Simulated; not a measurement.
**What DFT gives for LaPb3**

```
Pb La
1.0
     4.91266    0.00074   -0.00301
     0.00074    4.90766    0.00186
    -0.00301    0.00186    4.91274
Pb La
3 1
Direct
  0.98343 0.56838 0.56356
  0.55062 0.96180 0.48398
  0.40852 0.50975 0.03680
  0.95177 0.05446 0.97242
```

Single point with r2SCAN, no spin polarisation. Cutoff 500 eV, PAW datasets, 4×4×4 (shifted by 0, 0.5, 0 steps) k mesh, cold filling (width 0.014 eV).

(1) Is there a gap?

(2) What does the stress say?

(3) Which atom feels the largest force, and which way?

(4) Give the Bader charges.

Origin: a known structure type with other elements, at an estimated volume, so it need not be a known compound. Caveats: the k mesh is coarse if the cell is a metal; atoms or cell far from equilibrium; f levels without a U or exact exchange are poorly placed.

Answers

(1) It is a metal, with about 2.7 states/eV a cell as the mean within 0.25 eV of the Fermi level, mostly Pb p (53 %) and La d (27 %).

(2) The pressure is 5.9 GPa (compression positive), so with the atoms held at these fractions the cell would first expand; the forces are large, so a full relaxation may end otherwise. The principal stresses 2.9, 6.5, 8.2 GPa differ, so its shape would change too.

(3) The largest is on Pb2: 2.03 eV/Å, components (-1.83, 0.82, -0.30). It makes 162° with the line to a nearest neighbour, Pb1 at 2.90 Å, pointing away from it.

(4) Bader charges in e: La +1.32, Pb -0.49 to -0.41. In the mean La gives up most and Pb takes most.

Run time: the run behind this (4 atoms in its input) took 75 s of wall time on one thread (processor not recorded). Command: `dft run input.yaml --threads 1 --pin off --max-ram 2560MiB --backend cpu --events-out ev --progress --plain --runs-dir out`. The program was a development build.
